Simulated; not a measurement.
The calculation used DFT PBE, scalar-relativistic, plane waves, PAW. Settings: cutoff 420 eV, Γ-centred meshes spaced at most about 0.3 Å⁻¹, and about 0.25 Å⁻¹ or finer for metals (2π included), Gaussian smearing. No spin polarisation in the final relaxations.

Temperature and zero-point effects are left out.

Two relaxed structures of SnPbSe2:

A.

```yaml
crystal:
  lattice:
    - [4.38221, 0.00000, 0.00000]
    - [0.00000, 4.33704, 0.00000]
    - [-0.05828, 0.00000, 6.19243]
  atoms:
    - { symbol: Sn, position: [0.52426, 0.00000, 0.48388] }
    - { symbol: Pb, position: [0.00645, 0.50000, 0.99229] }
    - { symbol: Se, position: [0.97217, 0.50000, 0.50208] }
    - { symbol: Se, position: [0.49712, 0.00000, 0.02175] }
```

B.

```yaml
crystal:
  lattice:
    - [4.34378, 0.00000, 0.00000]
    - [0.00000, 4.34378, 0.00000]
    - [0.00000, 0.00000, 6.14358]
  atoms:
    - { symbol: Sn, position: [0.50000, 0.50000, 0.50000] }
    - { symbol: Pb, position: [0.00000, 0.00000, 0.00000] }
    - { symbol: Se, position: [0.00000, 0.00000, 0.50000] }
    - { symbol: Se, position: [0.50000, 0.50000, 0.00000] }
```

Question: Which form is favoured at zero pressure, and by what margin per atom?

Answer: They are level within the accuracy (4 meV/atom apart, with A the lower in these runs). A has Sn and Pb ordered on rock salt sites, space group Pm (No. 6), 29.4 Å³/atom and a gap of 0.19 eV on its mesh; B has Sn and Pb ordered on rock salt sites, space group P4/mmm (No. 123), 29.0 Å³/atom and a gap of 0.05 eV. Counting Se atoms around Pb and Sn (those within 1.25 times the shortest such distance or 1.15 times the sum of covalent radii; a plus sign parts nearer from farther groups; the shortest distance is added where it is long for a bond), A has Sn 3+3, Pb 6 and B has Sn 6 from 3.1 Å, Pb 6. In A, Sn is surrounded by 3 Se at 2.86–2.93 Å and 3 Se at 3.25–3.33 Å; Pb has 6 Se at 3.04–3.16 Å; around Se on its first site lie 2 Sn at 2.93 Å, 2 Pb at 3.04–3.16 Å and 2 Sn at 3.25 Å; 1 more site not described. In B, Sn is surrounded by 6 Se at 3.07 Å; Pb has 6 Se at 3.07 Å; Se on its first site has 4 Sn at 3.07 Å and 2 Pb at 3.07 Å; 1 more site not described. Both come from invented guesses.

Spin–orbit coupling, which can matter for Pb, is left out. Kohn–Sham gaps at this level usually fall short of measured ones. The missing spin–orbit coupling can work the other way here. Cells relaxed within their symmetry can be saddle points. The Pm cell of SnPbSe2 came from shaking the P4/mmm one.

Of two of the runs behind this (PBE cell relaxation; inputs of 4 atoms), the shorter took 27 s of wall time and the longer 81 s, on one thread of Intel Xeon 6975P-C (Granite Rapids). Launch command: `dft run input.yaml --threads 1 --pin off --max-ram 3072MiB --backend cpu --events-out ev --progress --plain --runs-dir out`. The hosts were shared, so the times are rough. The program was a development build.
